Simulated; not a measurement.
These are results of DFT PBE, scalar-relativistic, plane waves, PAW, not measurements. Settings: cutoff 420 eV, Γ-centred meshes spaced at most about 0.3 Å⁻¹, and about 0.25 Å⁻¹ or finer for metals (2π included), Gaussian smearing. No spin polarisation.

All energies are static (0 K, no zero-point motion).

Compare these two cells of AlAsPd3, each relaxed at this level.

A.

```
Al As Pd
1.0
     4.56465    0.00000    0.00000
     0.00000    4.56465    0.00000
     0.00000    0.00000    4.56465
Al As Pd
1 1 3
Direct
  0.50000 0.50000 0.50000
  0.00000 0.00000 0.00000
  0.00000 0.50000 0.50000
  0.50000 0.00000 0.50000
  0.50000 0.50000 0.00000
```

B.

```
Al As Pd
1.0
     4.63476    0.00000    0.00000
     0.00000    4.63476    0.00000
     0.00000    0.00000    4.63476
Al As Pd
1 1 3
Direct
  0.00000 0.00000 0.00000
  0.50000 0.50000 0.50000
  0.50000 0.50000 0.00000
  0.00000 0.50000 0.50000
  0.50000 0.00000 0.50000
```

Problem. Which arrangement of the elements on these sites is preferred, and by what margin?

Solution. B is lower, by 65 meV/atom. The two share one framework of sites and differ in which element sits where. A has the antiperovskite type, space group Pm-3m (No. 221), 19.0 Å³/atom and no gap on its mesh; B has the antiperovskite type, space group Pm-3m (No. 221), 19.9 Å³/atom and no gap. Counting Al or Pd atoms around As (for each partner element, those within 1.25 times its shortest distance or 1.15 times the sum of covalent radii, where it is the nearest in units of that sum or under 1.3; the shortest distance is added where it is long for a bond), A has As 12 from 3.2 Å and B has As 6. The lower one is the more open, so pressure narrows the difference. Even the lower one lies +0.13 eV/atom against the reference forms of the elements (uncorrected), so neither is stable at this level. Both come from invented guesses.

Cells relaxed within their symmetry can be saddle points.
